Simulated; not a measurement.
**V, omega (AlB2-type): geometry optimisation**

All numbers below come from DFT, revPBE, plane waves (420 eV) with PAW, scalar-relativistic. The PAW files were generated under PBE, with cores re-solved for the functional.

k-point mesh 9×9×12, Fermi-Dirac smearing 0.1 eV, no spin polarisation. Cell and atoms relax.

Starting structure:

```yaml
crystal:
  lattice:
    - [4.2751219178, 0.0, 0.0]
    - [-2.1375609589, 3.7023641851, 0.0]
    - [0.0, 0.0, 2.6206497356]
  atoms:
    - { symbol: V, position: [0.0, 0.0, 0.0] }
    - { symbol: V, position: [0.3333333333, 0.6666666667, 0.5] }
    - { symbol: V, position: [0.6666666667, 0.3333333333, 0.5] }
hamiltonian:
  xc: revpbe
  pseudopotentials:
    kind: paw
    paw:
      V: "pseudopotentials/V.paw"
basis:
  ecutwfc: 420
  fft_grid_basis: typed
kpoints:
  mp_grid: { grid: [9, 9, 12], shift: [0, 0, 0] }
magnetization:
  spin_polarized: false
scf:
  occupations: { method: fermi_dirac, width: 0.1 }
relax:
  max_steps: 60
  f_tol: 0.01
  cell: {}
```

What cell does the relaxation end in?

P6/mmm with a = 4.476 Å, c = 2.407 Å (c/a = 0.538); 13.92 Å³ per atom against 13.83 at the start (0.7 %).

How much energy does the relaxation gain?

108.3 meV per atom.

Path of the relaxation (the plane waves are chosen anew near the end, which can shift the energy a little):

```tsv
step	E − E(final) (meV/atom)	V (Å³/atom)	P (GPa)	max force (eV/Å)
0	108.27	13.827	2.40	0.000
1	18.02	13.923	0.00	0.000
2	5.66	13.603	4.09	0.000
3	2.47	14.143	-2.63	0.000
4	0.30	13.923	-0.08	0.000
5	0.29	13.916	0.00	0.000
6	0.00	13.916	0.08	0.000
7	0.01	13.923	0.00	0.000
8	0.00	13.923	0.00	0.000
```

The revPBE relaxation behind this (3 atoms in its input) took 21 s on 2 threads (processor not recorded). The program was a development build.
